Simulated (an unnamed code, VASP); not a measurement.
# GaN (GaN(110)): VASP beside the unnamed code, part 2 of 3

Wanted: the spread between two codes on one cell, functional and k mesh. The structure shown is the end of the VASP relaxation below.

VASP 6.6.1 and the unnamed code.

So far: Starting point; VASP: relaxation, PBE.

### Step 3. The unnamed code: single point, PBE

Level of this step: the unnamed code beside VASP: Kohn-Sham DFT, plane waves, PBE (unnamed code).

The unnamed code runs on its default PAW (the set named soft_2) files.

The same cell, functional, mesh and smearing now go to the unnamed code, which takes its cutoff from its data sets.

The input, input.yaml:

```yaml
crystal:
  lattice:
    - [3.24418851, 0.0, 0.0]
    - [0.0, 4.58797539, 0.0]
    - [0.0, 0.0, 28.97675403]
  atoms:
    - { symbol: Ga, position: [0.0, 0.04276903, 0.28308846] }
    - { symbol: Ga, position: [0.5, 0.49577937, 0.33013291] }
    - { symbol: Ga, position: [0.0, 0.99506174, 0.38839935] }
    - { symbol: Ga, position: [0.5, 0.49351485, 0.44378223] }
    - { symbol: Ga, position: [0.0, 0.99484704, 0.5] }
    - { symbol: Ga, position: [0.5, 0.49351485, 0.55621777] }
    - { symbol: Ga, position: [0.0, 0.99506174, 0.61160065] }
    - { symbol: Ga, position: [0.5, 0.49577937, 0.66986709] }
    - { symbol: Ga, position: [0.0, 0.04276903, 0.71691154] }
    - { symbol: "N", position: [0.0, 0.74175653, 0.33150149] }
    - { symbol: "N", position: [0.5, 0.24683181, 0.27424179] }
    - { symbol: "N", position: [0.0, 0.74387276, 0.44401644] }
    - { symbol: "N", position: [0.5, 0.24565001, 0.38770156] }
    - { symbol: "N", position: [0.0, 0.74387276, 0.55598356] }
    - { symbol: "N", position: [0.5, 0.24468078, 0.5] }
    - { symbol: "N", position: [0.0, 0.74175653, 0.66849851] }
    - { symbol: "N", position: [0.5, 0.24565001, 0.61229844] }
    - { symbol: "N", position: [0.5, 0.24683181, 0.72575821] }
hamiltonian:
  xc: pbe
  pseudopotentials: { kind: paw }
kpoints:
  mp_grid: { grid: [7, 5, 1] }
scf:
  occupations: { method: gaussian, width: 0.03 }
  n_extra_bands: 8
efield:
  axis: 3
  dipole_correction: true
  ramp_width: 0.04
output:
  forces: true
  eigenvalues: true
```

Command:

```bash
$ dft run input.yaml --threads 8 --pin off --max-ram 18432MiB --backend cpu --events-out ev --progress --plain --runs-dir out
```

Numbers of over 12 decimals in the logs are rounded to 6 here.

Log:

```text
scf.n_extra_bands = 8 over 81 filled bands (N_el = 162.0): the run solves 89 bands
Engine: dft, aarch64-unknown-linux-gnu
Pseudopotentials: kind: paw
Pseudopotential: Ga, paw, valence charge 13, recommended cutoff 420 eV (normal), Ga.paw
Pseudopotential: N, paw, valence charge 5, recommended cutoff 420 eV (normal), N.paw
Functional definition: PBE
  parameter kappa = 0.804
  parameter beta = 0.066725
  exchange = pbe_x(kappa = kappa, mu = beta*pi^2/3)
  correlation = pbe_c(beta = beta)
Crystal: 18 atoms, lattice volume = 431.297 Å³
Basis set: ecut = 420 eV, 8493 PW (Γ), exchange–correlation on 48×64×400 points (8 copies of the dense FFT grid, shifted against one another)
Bands: 89, of which v1, the nominal top of the filled ones, is band 81 counted from 1 (80 counted from 0)
Symmetry: 2 space group operations
k-points: 12 of 35 (time reversal used)
Non-local potential: Ga, projectors of the file, l = 0: 2, l = 1: 2, l = 2: 3, l = 3: 1
Non-local potential: N, projectors of the file, l = 0: 2, l = 1: 2, l = 2: 1
PAW form: soft (Blöchl's): semilocal exchange-correlation on the pseudo side does not see the compensation charge
PAW one-centre angular grid: Ga, 590 points (default); XC on 64 Gauss nodes
PAW one-centre angular grid: N, 110 points (default); XC on 64 Gauss nodes
Initial density: superposition of atomic densities (neutral atoms: chi_scale 0, normalization atom), corrected by the library's trained network
Initial wavefunctions: pseudopotential atomic-orbital guess
Functional: x = pbe(κ = 0.804, μ = 0.219515), c = pbe(β = 0.066725)
SCF iter   1: F=—  HF=-37507.979187 eV  |F-HF|=—  |Δ(HF+E_count)|=         —  Δρ=1.72e-3  dr2=1.61e-2  ethr=1.77e-3  p=0.000 e·Å  D=5.30e-14 V/Å  ΔV_dip=-0.00 eV  dr2_dipole=7.84e-9  V_vac-E_F(+/−)=5.11/5.11 eV  ⟨swp⟩=6.8  Hψ=4559  notcnv=0  defer=2
efield: sawtooth ramp at fractional position 0.9800 (placed from the atoms, in the widest stretch of the axis that holds none; the zero of the levels goes with the place), width 0.0400; the density the first Hamiltonian is built on has a dipole p = 0.000 e·Å; the dipole correction subtracts the counter field D = 5.30e-14 V/Å, which shifts the + side's vacuum level by -0.00 eV against the − side's; the planar-averaged density in the ramp window peaks in size at 5.3e-6 e/Å³
preconditioner: auto → Resta (q_TF=auto, 2.317 Å⁻¹)  ε∞=3.5  [insulator: Δε(μ)=1.298 eV  Ē_g=14.263 eV  σ=0.030 eV  W_gap=1.00  n_scr=76 (ndim 8)  ℏωp=22.8 eV  f_vac=0.472  D(μ)=0.00/eV (n_scr^D=0)  ε∞_Penn≈3.5  vacuum switching on, ρ_ref=1.5e-2 e/Å³]
SCF iter   2: F=—  HF=-37507.983226 eV  |F-HF|=—  |Δ(HF+E_count)|=   4.04e-3  Δρ=9.74e-4  dr2=3.11e-3  ethr=9.92e-6  p=0.000 e·Å  D=1.20e-5 V/Å  ΔV_dip=-0.00 eV  dr2_dipole=7.48e-9  V_vac-E_F(+/−)=5.14/5.14 eV  ⟨swp⟩=2.7  Hψ=2354  notcnv=0  defer=23
SCF iter   3: F=—  HF=-37507.983357 eV  |F-HF|=—  |Δ(HF+E_count)|=   1.31e-4  Δρ=4.52e-4  dr2=1.02e-3  ethr=1.92e-6  p=0.000 e·Å  D=2.49e-7 V/Å  ΔV_dip=-0.00 eV  dr2_dipole=5.82e-12  V_vac-E_F(+/−)=5.14/5.14 eV  ⟨swp⟩=2.2  Hψ=1936  notcnv=0  defer=23
SCF iter   4: F=—  HF=-37507.983473 eV  |F-HF|=—  |Δ(HF+E_count)|=   1.16e-4  Δρ=1.15e-4  dr2=5.03e-5  ethr=6.29e-7  p=-0.000 e·Å  D=-4.10e-6 V/Å  ΔV_dip=0.00 eV  dr2_dipole=7.52e-10  V_vac-E_F(+/−)=5.15/5.15 eV  ⟨swp⟩=2.2  Hψ=1363  notcnv=0  defer=23
SCF iter   5: F=—  HF=-37507.983551 eV  |F-HF|=—  |Δ(HF+E_count)|=   7.87e-5  Δρ=5.22e-5  dr2=1.20e-5  ethr=3.10e-8  p=0.000 e·Å  D=1.88e-6 V/Å  ΔV_dip=-0.00 eV  dr2_dipole=2.41e-10  V_vac-E_F(+/−)=5.15/5.15 eV  ⟨swp⟩=2.8  Hψ=2065  notcnv=0  defer=23
SCF iter   6: F=—  HF=-37507.983552 eV  |F-HF|=—  |Δ(HF+E_count)|=   8.76e-7  Δρ=1.85e-5  dr2=1.28e-6  ethr=7.41e-9  p=0.000 e·Å  D=3.26e-7 V/Å  ΔV_dip=-0.00 eV  dr2_dipole=8.66e-12  V_vac-E_F(+/−)=5.15/5.15 eV  ⟨swp⟩=2.0  Hψ=1997  notcnv=0  defer=23
SCF iter   7: F=—  HF=-37507.983553 eV  |F-HF|=—  |Δ(HF+E_count)|=   9.92e-7  Δρ=9.61e-6  dr2=4.17e-7  ethr=7.91e-10  p=-0.000 e·Å  D=-6.39e-7 V/Å  ΔV_dip=0.00 eV  dr2_dipole=1.23e-11  V_vac-E_F(+/−)=5.16/5.16 eV  ⟨swp⟩=2.2  Hψ=2042  notcnv=0  defer=23
SCF iter   8: F=-37507.983553 eV  HF=-37507.983553 eV  |F-HF|=1.96e-8  |Δ(HF+E_count)|=   3.55e-8  Δρ=2.60e-6  dr2=2.20e-8  ethr=6.17e-11  p=-0.000 e·Å  D=-1.89e-7 V/Å  ΔV_dip=0.00 eV  dr2_dipole=1.90e-12  V_vac-E_F(+/−)=5.16/5.16 eV  ⟨swp⟩=9.8  Hψ=5614  notcnv=0
SCF 1 converged in 8 iterations: F = -37507.983553 eV  dr2 = 2.20e-8
  greatest PAW one-centre occupation: 0.996 electrons in one spin orbital (limit 2), on the Ga atom at site 0 (counted from 0), in its partial waves of l = 2
SCF converged after 8 iterations
Free energy (F): -37507.983553 eV
Harris-Foulkes:  -37507.983553 eV  (|F-HF|=1.96e-8)
Internal energy: -37507.983553 eV  (E = F + TS)
E sigma→0 (E₀):  -37507.983553 eV
Fermi energy:    2.283834 eV
Dipole field:    D = 0.000001 V/Å  (p = 0.000003 e·Å, saw-weighted, corrected)
Work function:   Φ+ = 5.1556 eV   Φ− = 5.1556 eV
Levels:          The Fermi level and band energies are counted from a zero that moves with the ramp; work functions are not
--- Per-component energies (eV) ---
  E_band       = -1350.682111
  E_kinetic    = 2198.861884
  E_local      = -212076.025333  (includes V_loc(G=0)·N_el)
  E_nonlocal   = 4264.799563
  E_hartree    = 104693.472978
  E_xc         = -1150.834239
  E_vxc        = -1195.501520  (∫ρ·V_xc dr)
  E_paw        = -19078.068996  (= ΣΔE_a)
  E_vpaw       = -3929.781413  (= ΣTr[D̂ρ^β])
  E_aug_tail   = 0.000176  (compensation charges beyond the density's cutoff)
  E_efield     = 0.000000  (sawtooth field / dipole correction)
  E_vefield    = 0.000000  (∫n·V_field dr)
  E_ewald      = 83639.810416
  E_smearing   = -0.000000  (= −TS)
  E_closure    = 0.000000  (closes the sum)
  Σ components = -37507.983553   (vs F -37507.983553, Δ=0.00e0)
--- Forces (eV/Å), atoms counted from 1 ---
  atom   1  Ga     0.00000000     0.27964730     0.10845596
  atom   2  Ga     0.00000000     0.02039866    -0.03169864
  atom   3  Ga     0.00000000     0.02599564     0.02703117
  atom   4  Ga     0.00000000     0.00158032    -0.00705990
  atom   5  Ga     0.00000000    -0.01667974     0.00000111
  atom   6  Ga     0.00000000     0.00158031     0.00706202
  atom   7  Ga     0.00000000     0.02599565    -0.02702894
  atom   8  Ga     0.00000000     0.02039904     0.03170018
  atom   9  Ga     0.00000000     0.27964771    -0.10845556
  atom  10  N      0.00000000    -0.00319536    -0.02074743
  atom  11  N      0.00000000    -0.29543014     0.29946649
  atom  12  N      0.00000000     0.01026522    -0.00344524
  atom  13  N      0.00000000    -0.02569930     0.04834287
  atom  14  N      0.00000000     0.01026530     0.00344276
  atom  15  N      0.00000000    -0.01052117    -0.00000079
  atom  16  N      0.00000000    -0.00319539     0.02074545
  atom  17  N      0.00000000    -0.02569938    -0.04834514
  atom  18  N      0.00000000    -0.29542994    -0.29946680
  max |Σ_I F_I| component: 7.53e-5 eV/Å
--- Band table (eV; the first three rows and the last of 12) ---
  k-point 0: bands = [... 77 lower, 1.3956, 1.4680, 1.5386, 1.6357, 2.9320, 3.5651, 4.5505, 5.0698, ... 4 higher]
  k-point 1: bands = [... 77 lower, 1.1649, 1.1910, 1.4721, 1.5588, 3.9102, 4.0769, 4.7035, 5.3461, ... 4 higher]
  k-point 2: bands = [... 77 lower, 0.6827, 0.7075, 1.3984, 1.4157, 4.8001, 4.8159, 5.5565, 5.6908, ... 4 higher]
  k-point 11: bands = [... 77 lower, 0.4565, 0.5024, 1.3384, 1.4390, 4.8073, 4.9108, 6.2452, 6.6354, ... 4 higher]
```

The job ended after 18 s (8 threads of Arm Neoverse N1, shared host; peak memory 1.8 GiB).

The column dr2 measures how far the density is from self-consistency, as an energy; F and HF (Harris–Foulkes) agree once it is small.

### Step 4. Comparison

Known differences besides the potentials themselves: the data sets hold 162 valence electrons in the unnamed code (default PAW (the set named soft_2) files) and 72 in VASP; the cutoff is 420 eV in the unnamed code and 440 eV in VASP (PREC = Normal, projectors in real space); VASP leaves aspherical gradient terms in its spheres out (LASPH is not set), the unnamed code keeps them. Total energies have different zeros and are not compared.

Compared:

```tsv
quantity	unnamed code	VASP	difference
gap on the k mesh (eV)	1.296	1.339	-0.042
```

At this near-relaxed geometry the largest component of a force difference is 313 meV/Å. A gap on the mesh is an upper bound, since the band edges may lie between its points.

### Step 5. What the set-up changes

Further runs change the set-up of one program: the unnamed code's method, potentials or start, or VASP's data sets, cutoff or form of LDA. The table gives the unnamed code less VASP for each quantity, since a change that brings one quantity closer may part another.

```tsv
run	r.m.s. force difference (meV/Å)	gap on the k mesh (eV)
as above	102	-0.042
norm-conserving potentials (cutoff 1240 eV)	99	-0.031
```

The further unnamed-code run took 87 s on 8 threads of Arm Neoverse N1, shared host.

### Step 6. VASP: band structure, PBE

Levels along a path test the potential and the projectors away from the mesh points.

The input, INCAR:

```
SYSTEM = GaN
PREC = Normal
ENCUT = 440
EDIFF = 1E-06
NELM = 120
ISMEAR = 0
SIGMA = 0.03
LREAL = Auto
ALGO = Fast
GGA = PE
NBANDS = 54
LORBIT = 11
LWAVE = .FALSE.
LCHARG = .TRUE.
KPAR = 4
IDIPOL = 3
LDIPOL = .TRUE.
DIPOL = 0.5 0.5 0.5
LVHAR = .TRUE.
LVACPOTAV = .TRUE.
NEDOS = 1500
```

The input, POSCAR:

```
GaN
1.0
    3.2441885076      0.0000000000      0.0000000000
    0.0000000000      4.5879753864      0.0000000000
    0.0000000000      0.0000000000     28.9767540306
Ga N
9 9
Direct
    0.0000000000      0.0427690275      0.2830884569
    0.5000000000      0.4957793651      0.3301329117
    0.0000000000      0.9950617386      0.3883993528
    0.5000000000      0.4935148546      0.4437822256
    0.0000000000      0.9948470418      0.5000000000
    0.5000000000      0.4935148546      0.5562177744
    0.0000000000      0.9950617386      0.6116006472
    0.5000000000      0.4957793651      0.6698670883
    0.0000000000      0.0427690275      0.7169115431
    0.0000000000      0.7417565252      0.3315014947
    0.5000000000      0.2468318061      0.2742417899
    0.0000000000      0.7438727629      0.4440164390
    0.5000000000      0.2456500114      0.3877015560
    0.0000000000      0.7438727629      0.5559835610
    0.5000000000      0.2446807755      0.5000000000
    0.0000000000      0.7417565252      0.6684985053
    0.5000000000      0.2456500114      0.6122984440
    0.5000000000      0.2468318061      0.7257582101
```

The input, KPOINTS:

```
Automatic mesh
0
Gamma
7 5 1
0 0 0
```

The input, KPOINTS_OPT:

```
Line mode
14
Line-mode
Reciprocal
  0.00000000   0.00000000   0.00000000 GAMMA
  0.50000000   0.00000000   0.00000000 X

  0.50000000   0.00000000   0.00000000 X
  0.50000000   0.50000000   0.00000000 S

  0.50000000   0.50000000   0.00000000 S
  0.00000000   0.50000000   0.00000000 Y

  0.00000000   0.50000000   0.00000000 Y
  0.00000000   0.00000000   0.00000000 GAMMA

  0.00000000   0.00000000   0.00000000 GAMMA
  0.50000000   0.50000000   0.00000000 S
```

The projector-augmented-wave data sets are Ga and N (PBE family, release 64).

Command:

```bash
$ mpirun -np 4 vasp_std
```

Log:

```text
[... set-up lines as in an earlier step ...]
 entering main loop
       N       E                     dE             d eps       ncg     rms          rms(c)
DAV:   1     0.461087963632E+03    0.46109E+03   -0.26733E+04  1296   0.957E+02
DAV:   2    -0.489773216474E+02   -0.51007E+03   -0.48812E+03  1720   0.229E+02
DAV:   3    -0.122624578460E+03   -0.73647E+02   -0.72534E+02  1592   0.894E+01
DAV:   4    -0.125451498435E+03   -0.28269E+01   -0.28095E+01  1720   0.200E+01
[...]
RMM:  22    -0.106162946495E+03   -0.13170E-04   -0.93818E-07  1127   0.162E-03    0.246E-04
RMM:  23    -0.106162948529E+03   -0.20332E-05   -0.22602E-07   958   0.109E-03    0.102E-04
RMM:  24    -0.106162949291E+03   -0.76202E-06   -0.11343E-07   855   0.905E-04
 -----------------------------------------------------------------------------
|                                                                             |
|           W    W    AA    RRRRR   N    N  II  N    N   GGGG   !!!           |
|           W    W   A  A   R    R  NN   N  II  NN   N  G    G  !!!           |
[...]
|                                                                             |
 -----------------------------------------------------------------------------

   1 F= -.10616295E+03 E0= -.10616295E+03  d E =-.807408E-12
 Start KPOINTS_OPT (optional k-point list driver)
k-point batch [1-12\70]
       N       E                     dE             ncg
DAV:   1     0.300326867186E+02   -0.98419E+04     1296
DAV:   2    -0.537053532754E+04   -0.54006E+04     1736
DAV:   3    -0.612787323447E+04   -0.75734E+03     1536
DAV:   4    -0.615816511978E+04   -0.30292E+02     1696
[...]
DAV:   8    -0.615910128858E+04   -0.56060E-04     1712
DAV:   9    -0.615910129152E+04   -0.29406E-05     1424
DAV:  10    -0.615910129170E+04   -0.18030E-06     1088
[...]
k-point batch [61-70\70]
       N       E                     dE             ncg
DAV:   1     0.219506355909E+03   -0.17386E+05     1080
DAV:   2    -0.425440763371E+04   -0.44739E+04     1470
DAV:   3    -0.485420904743E+04   -0.59980E+03     1328
DAV:   4    -0.487761157079E+04   -0.23403E+02     1472
[...]
DAV:   8    -0.487836621199E+04   -0.48053E-04     1440
DAV:   9    -0.487836621452E+04   -0.25316E-05     1224
DAV:  10    -0.487836621468E+04   -0.16397E-06      992
```

OUTCAR, selected parts (step 6):

```text
  Total        0.2367357     -1.0701985     -1.6371579      0.0000000      0.0000000      0.0000000
  in kB        0.8794222     -3.9755572     -6.0816895      0.0000000      0.0000000      0.0000000
  external PRESSURE =      -3.0592749 kB  Pullay stress =       0.0000000 kB

 POSITION                                       TOTAL-FORCE (eV/Angst)
 -----------------------------------------------------------------------------------
      0.00000      0.19622      8.20298        -0.000000      0.010961      0.017416
      1.62209      2.27462      9.56618        -0.000000     -0.016923      0.019362
      0.00000      4.56532     11.25455        -0.000000     -0.005979     -0.009883
      1.62209      2.26423     12.85937        -0.000000      0.009297     -0.003100
      0.00000      4.56433     14.48838        -0.000000     -0.006935      0.000000
      1.62209      2.26423     16.11739        -0.000000      0.009297      0.003100
      0.00000      4.56532     17.72220        -0.000000     -0.005979      0.009883
      1.62209      2.27462     19.41057        -0.000000     -0.016923     -0.019362
      0.00000      0.19622     20.77377        -0.000000      0.010961     -0.017416
      0.00000      3.40316      9.60584        -0.000000     -0.006005      0.025258
      1.62209      1.13246      7.94664         0.000000      0.004569     -0.014082
      0.00000      3.41287     12.86616         0.000000      0.008377     -0.004634
      1.62209      1.12704     11.23433        -0.000000      0.001770     -0.005781
      0.00000      3.41287     16.11060         0.000000      0.008377      0.004634
[...]
-----------------------------------------------------------------------------------
    total drift:                                0.000000     -0.092372     -0.000040

  FREE ENERGIE OF THE ION-ELECTRON SYSTEM (eV)
  ---------------------------------------------------
  free  energy   TOTEN  =      -106.1629492906 eV

  energy  without entropy=     -106.1629492906  energy(sigma->0) =     -106.16294929

[... 2 parts as in an earlier step ...]

[... 1 further part left out ...]
[key lines of the parts left out:]
E-fermi :  -1.4379
```

[end of part 2 of 3]

[Lines on the potential files, build, host, timing and source positions are cut from VASP's logs without a mark.]

[Logs are printed without paths, hosts, clocks, repeated set-up lines and the standing remarks that a program may print on its own settings, such as how far it seeks lower states.]

[Hosts, paths, dates, database ids (printed as entryN), source tags and the programs' standing remarks are cut or masked in the printed files.]
